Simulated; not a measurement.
# Two states of MnO

```
Mn O
1.0
     4.38362    2.19181    2.19181
     2.19181    4.38362    2.19181
     2.19181    2.19181    4.38362
Mn O
2 2
Direct
  0.00000 0.00000 0.00000
  0.50000 0.50000 0.50000
  0.25000 0.25000 0.25000
  0.75000 0.75000 0.75000
```

The numbers come from plane-wave PAW DFT: PBEsol, with U_eff = 4.04 eV on Mn d (all-electron-ortho-atomic projectors), 420 eV, 7×7×7 Γ-centred k points, fermi-dirac occupations (width 0.0239 eV). Nothing was relaxed.

State A: Mn1 up, Mn2 down (collinear spin). State B: Mn1 up, Mn2 up (collinear spin).

Which state is lower, and how do they differ?

State A is lower by 43.1 meV an atom at zero smearing.

```csv
state,free energy (meV/atom),largest moment in a small sphere (μB),net moment (μB/cell),gap on mesh (eV),pressure (GPa),largest force (eV/Å)
A,0.0,4.19,0.00,1.86,7.6,0.00
B,43.0,4.23,10.00,0.12,10.9,0.00
```

Origin: a known structure type with other elements, at an estimated volume, so it need not be a known compound. Caveats: an odd or shifted mesh can miss the band edges, so this level's true gap may be smaller; atoms or cell far from equilibrium.

Of two timed runs behind this (inputs of 4 atoms), the shorter needed 21 s of wall time and the longer 24 s, on one thread of Intel Xeon 6975P-C (Granite Rapids). The hosts were shared, so the times are rough. The program was a development build.
